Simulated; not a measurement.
## A strain series on LuN (rocksalt): epitaxial in the plane normal to [111]

Rocksalt LuN, relaxed with r2SCAN in a plane-wave code, then strained (epitaxial in the plane normal to [111]; changes of length per length, axes as in the cell below) with the atoms relaxed again within the symmetry that is left. Space group Fm-3m (No. 225), cubic; conventional cell a = 4.738 Å, 13.29 Å³ an atom. Lu is surrounded by 6 N at 2.37 Å; N is surrounded by 6 Lu at 2.37 Å. The values are computed, spin-unpolarised, and not measurements.

```
CELL_PARAMETERS angstrom
0.00000 2.36891 2.36891
2.36891 0.00000 2.36891
2.36891 2.36891 0.00000
ATOMIC_POSITIONS crystal
Lu 0.00000 0.00000 0.00000
N 0.50000 0.50000 0.50000
```

Gaps are the least over each mesh (HSE06 6×6×6 when unstrained) and the special points, which keep their unstrained names.

```tsv
strain (%)	free normal strain (%)	gap, HSE06 (eV)	edges, HSE06
-0.4	+0.16	0.815	Γ → X
0.0	0.00	0.847	Γ → X
+2.62	-1.10	0.863	Γ → X
+4.12	-1.73	0.859	Γ → X
+4.47	-1.88	0.857	Γ → X
```

Between zero and the nearest strains the slope of the HSE06 gap against strain is +0.080 eV per percent for negative and +0.006 for positive strain.

The runs are scalar-relativistic, without spin-orbit coupling.

The meshes of the hybrids are coarse, so their gaps aren't converged to the digits shown.

Cost: 5 timed runs behind this (HSE06 single point; inputs of 2 atoms) took 16 s to 3.1 min of wall time each (median 32 s), on 2 to 4 threads of Intel Xeon Platinum 8559C (Emerald Rapids), where recorded. Launch command of the longest: `dft run input.yaml --threads 2 --pin off --max-ram 2211MiB --backend cpu --events-out ev --progress --plain --runs-dir out`. Some hosts were shared, and the program was a development build.
